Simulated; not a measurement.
Level of theory: DFT PBE, scalar-relativistic, plane waves, PAW. Settings: cutoff 420 eV, Γ-centred meshes spaced at most about 0.3 Å⁻¹, and about 0.25 Å⁻¹ or finer for metals (2π included), Gaussian smearing. No spin polarisation.

Each guess is relaxed in cell and atoms at zero pressure, on a coarse mesh first where it starts far from rest and then on a converged one. The steps can't lower the symmetry of the start, but it can rise. Energies are static (0 K, no zero-point motion).

Two unrelaxed guesses for TaMoW:

A.

Space group P4mm (No. 99). a = 4.200 Å, b = 4.200 Å, c = 5.840 Å, α = 90.00°, β = 90.00°, γ = 90.00°
| atom | site | symmetry | x | y | z |
| --- | --- | --- | --- | --- | --- |
| Ta | 2c | 2mm. | 0.5000 | 0.0000 | 0.6756 |
| Mo | 1a | 4mm | 0.0000 | 0.0000 | 0.8570 |
| Mo | 1b | 4mm | 0.5000 | 0.5000 | 0.0679 |
| W | 2c | 2mm. | 0.5000 | 0.0000 | 0.2281 |

B.

Space group I4/mmm (No. 139). a = 4.835 Å, b = 4.835 Å, c = 8.559 Å, α = 90.00°, β = 90.00°, γ = 90.00°
```
atom  site  symmetry       x       y       z
  Ta    4c      mmm. 0.0000  0.5000  0.0000
  Mo    4d      -4m2  0.0000  0.5000  0.2500
   W    4e       4mm  0.5000  0.5000  0.1615
```

Question: Which guess leads to the lower structure, and by how much?

Answer: A ends lower, by 42 meV/atom. A: P4mm at 17.2 Å³/atom → P4mm at 18.6 Å³/atom; B: I4/mmm at 16.7 Å³/atom → I4/mmm at 19.7 Å³/atom. Counting all near atoms (those within 1.25 times the shortest distance at each site; a plus sign parts nearer from farther groups), the end of A has Ta 10, Mo 12, W 5+5 and the end of B has Ta 4+6, Mo 4+6, W 8. End of A. Conventional cell: a = 3.061 Å, c = 5.951 Å. Around Ta lie 1 W at 2.65 Å, 4 Mo at 2.79 Å, 4 Ta at 3.06 Å and 1 W at 3.30 Å; Mo is surrounded by 4 W at 2.66 Å, 4 Ta at 2.79 Å and 4 Mo at 3.06 Å; W is surrounded by 1 Ta at 2.65 Å, 4 Mo at 2.66 Å, 4 W at 3.06 Å and 1 Ta at 3.30 Å. End of B. Conventional cell: a = 4.391 Å, c = 12.270 Å. Ta has 4 W at 2.74 Å, 2 Mo at 3.07 Å and 4 Ta at 3.10 Å; Mo is surrounded by 4 W at 2.62 Å, 2 Ta at 3.07 Å and 4 Mo at 3.10 Å; around W lie 4 Mo at 2.62 Å, 4 Ta at 2.74 Å and 1 W at 3.28 Å.

Ends held by symmetry can be saddle points. Neither end is the lowest form computed: that has space group P3m1 (No. 156) and lies 0.85 eV/atom below the better end. Even the lowest of the cells shown lies +0.75 eV/atom against the elements. These runs have no spin–orbit coupling, which can matter for Ta and W.

Some candidate types were left out of the draw beforehand, so a known form may be missing.
